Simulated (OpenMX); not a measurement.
A run of OpenMX 3.8.5:

Contents of MoP.dat:

```
System.CurrrentDirectory             ./
System.Name                          MoP
DATA.PATH                            ./DFT_DATA13
level.of.stdout                      1
level.of.fileout                     1
Species.Number                       2
<Definition.of.Atomic.Species
  Mo  Mo7.0-s3p2d2           Mo_PBE13
  P   P7.0-s2p2d1f1          P_PBE13
Definition.of.Atomic.Species>

Atoms.Number                         2
Atoms.SpeciesAndCoordinates.Unit     FRAC
<Atoms.SpeciesAndCoordinates
    1  Mo    0.5000000000    0.5000000000    0.5000000000   7.000  7.000
    2  P     0.0000000000    0.0000000000    0.0000000000   2.500  2.500
Atoms.SpeciesAndCoordinates>

Atoms.UnitVectors.Unit               Ang
<Atoms.UnitVectors
     0.0000000000    2.6168079803    2.6168079803
     2.6168079803    0.0000000000    2.6168079803
     2.6168079803    2.6168079803    0.0000000000
Atoms.UnitVectors>

scf.XcType                           GGA-PBE
scf.SpinPolarization                 off
scf.ElectronicTemperature            580.226
scf.energycutoff                     400.0
scf.maxIter                          100
scf.EigenvalueSolver                 band
scf.Kgrid                            7 7 7
scf.Mixing.Type                      rmm-diisk
scf.Init.Mixing.Weight               0.05
scf.Min.Mixing.Weight                0.001
scf.Max.Mixing.Weight                0.3
scf.Mixing.History                   25
scf.Mixing.StartPulay                8
scf.criterion                        1.0e-8
scf.stress.tensor                    on
MD.Type                              nomd
```

Potentials or basis: OpenMX 2013 PBE set, Mo7.0-s3p2d2, P7.0-s2p2d1f1, grid cutoff 400 Ry.

Launch:

```bash
$ openmx MoP.dat -nt 1 > MoP.std
```

Hardware: 1 thread of Intel(R) Xeon(R) 6975P-C (Granite Rapids) (shared host).

Problem. Estimate the wall time of this run.

Solution. Run time: 3.1 min on 1 thread of Intel(R) Xeon(R) 6975P-C (Granite Rapids), with other jobs on the host, peak memory 0.63 GiB. Counts: k points 172, basis 39, scf iterations 18.
